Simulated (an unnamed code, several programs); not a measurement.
BiScO3 in the cubic perovskite structure, relaxed with PBE in the unnamed code (plane waves, PAW): the symmetry is Pm-3m (No. 221, cubic); conventional cell a = 4.070 Å, 13.48 Å³ an atom. Around Bi lie 12 O at 2.88 Å; around Sc lie 6 O at 2.04 Å; around O lie 2 Sc at 2.04 Å and 4 Bi at 2.88 Å. The cell was then scaled with its shape and fractional coordinates held. Simulation only: spin-unpolarised, and no claim that this is the phase found in nature.

| V (Å³/atom) | E (meV/atom) |
| --- | --- |
| 12.675 | 25.13 |
| 13.080 | 5.99 |
| 13.484 | 0.00 |
| 14.294 | 20.18 |

(1) Pass a cubic E = c₀ + c₁u + c₂u² + c₃u³, with u = V − 13.383 Å³, through these points.

(2) Where is the minimum, and what bulk modulus follows?

(3) Predict the energy and the pressure at the withheld volume, 13.889 Å³.

Results:

(1) c₀ = 0.37, c₁ = -7.239, c₂ = 35.956, c₃ = -4.5427 (meV and Å³).

(2) dE/du = 0 at u = +0.103, so V₀ = 13.49 Å³. B = V₀ d²E/dV² = 13.49 × (2c₂ + 6c₃u) = 13.49 × 69.113 = 932 meV/Å³, and 1 meV/Å³ is 0.16022 GPa: 149 GPa. A third-order Birch-Murnaghan fit to all five points gives 13.49 Å³ and 148 GPa.

(3) With u = +0.506: E ≈ 5.32 meV and P = −dE/dV ≈ -4.11 GPa. The run gives 5.35 meV and, from its stress, -4.10 GPa.

Timing: 5 of the runs behind this (PBE single point; inputs of 5 atoms) took 1.1 s of wall time each, on 2 threads of Arm Neoverse V2. Launch command: `dft run input.yaml --threads 2 --pin off --max-ram 3686MiB --backend cpu --events-out ev --progress --plain --runs-dir out`. The hosts were shared with other jobs. The unnamed code was a development build.
